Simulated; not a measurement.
Molecular dynamics on a 2×2×2 supercell (16 atoms) of LiCl (zincblende), relaxed with r2SCAN. Forces come from PBEsol in a PAW code: a Nosé-Hoover thermostat at fixed volume, 300 K, steps of 1 fs. Classical nuclei, no spin polarisation; a few dozen steps show the first response, not equilibrium. The structure comes from a prototype and may be hypothetical.

```yaml
crystal:
  lattice:
    - [0.0, 5.4660850877, 5.4660850877]
    - [5.4660850877, 0.0, 5.4660850877]
    - [5.4660850877, 5.4660850877, 0.0]
  atoms:
    - { symbol: Li, position: [0.0, 0.0, 0.0] }
    - { symbol: Cl, position: [0.125, 0.125, 0.125] }
    - { symbol: Li, position: [0.0, 0.0, 0.5] }
    - { symbol: Cl, position: [0.125, 0.125, 0.625] }
    - { symbol: Li, position: [0.0, 0.5, 0.0] }
    - { symbol: Cl, position: [0.125, 0.625, 0.125] }
    - { symbol: Li, position: [0.0, 0.5, 0.5] }
    - { symbol: Cl, position: [0.125, 0.625, 0.625] }
    - { symbol: Li, position: [0.5, 0.0, 0.0] }
    - { symbol: Cl, position: [0.625, 0.125, 0.125] }
    - { symbol: Li, position: [0.5, 0.0, 0.5] }
    - { symbol: Cl, position: [0.625, 0.125, 0.625] }
    - { symbol: Li, position: [0.5, 0.5, 0.0] }
    - { symbol: Cl, position: [0.625, 0.625, 0.125] }
    - { symbol: Li, position: [0.5, 0.5, 0.5] }
    - { symbol: Cl, position: [0.625, 0.625, 0.625] }
kpoints:
  mp_grid: { grid: [2, 2, 2] }
hamiltonian:
  xc: pbesol
scf:
  occupations: { method: fermi_dirac, width: 0.026 }
md:
  ensemble: nvt_nose_hoover
  temperature: 300
  timestep: 1.0
  n_steps: 20
  initial_velocities: maxwell_boltzmann
  seed: 3209
```

Command: `dft run input.yaml --threads 4 --pin off --max-ram 3686MiB --backend cpu --events-out ev --progress --plain --runs-dir out`. Wall time 45 s on 4 threads of Arm Neoverse N1, on a shared host; peak host memory 0.87 GiB.

```tsv
step	t (fs)	T (K)	free energy F from step 0 (meV/atom)	kinetic energy (meV/atom)	largest force (eV/Å)
0	0	300	0.0	36.4	0.00
1	1	299	0.1	36.3	0.05
2	2	298	0.3	36.1	0.10
3	3	295	0.6	35.7	0.16
4	4	291	1.1	35.2	0.21
5	5	285	1.8	34.6	0.28
6	6	279	2.5	33.8	0.34
7	7	272	3.4	32.9	0.40
8	8	263	4.4	31.9	0.47
9	9	254	5.5	30.8	0.54
10	10	245	6.7	29.7	0.61
11	11	235	7.9	28.5	0.68
12	12	225	9.2	27.2	0.74
13	13	214	10.4	26.0	0.80
14	14	204	11.6	24.8	0.86
15	15	195	12.8	23.6	0.91
16	16	186	13.9	22.5	0.95
17	17	177	14.9	21.5	0.99
18	18	170	15.8	20.6	1.01
19	19	164	16.6	19.9	1.03
20	20	159	17.2	19.3	1.03
```

The temperature goes from 300 K to 159 K in 20 fs. The thermostat hasn't had time to restore it. The atoms start on their lattice sites with kinetic energy alone, so much of it first passes into potential energy. By the last step the atoms have moved 0.13 Å in the root mean square, the drift of the whole cell taken out, 0.23 Å at most.

Positions (Å) and forces (eV/Å) at step 20:
```
Li   0.011  -0.012   0.160    -0.046   0.173  -0.351
Cl   1.416   1.340   1.444    -0.565   0.695  -0.416
Li   2.807   2.758   0.111    -0.147   0.057  -0.072
Cl   4.170   4.102   1.393    -0.121  -0.037   0.354
Li   2.548  -0.014   2.589     0.658  -0.480   0.629
Cl   4.059   1.301   4.038     0.076  -0.014   0.107
Li   5.580   2.625   2.803    -0.191   0.081  -0.045
Cl   6.882   4.063   4.109    -0.148   0.023   0.135
Li  -0.062   2.855   2.813     0.085  -0.126  -0.069
Cl   1.399   4.177   4.112    -0.254   0.086  -0.059
Li   2.674   5.572   2.787     0.118  -0.073  -0.261
Cl   4.044   6.891   4.121     0.116  -0.022  -0.023
Li   2.711   2.811   5.334     0.128  -0.387   0.124
Cl   4.062   4.058   6.781    -0.089  -0.002   0.118
Li   5.304   5.430   5.459     0.363   0.083  -0.101
Cl   6.821   6.834   6.762     0.016  -0.057  -0.073
```
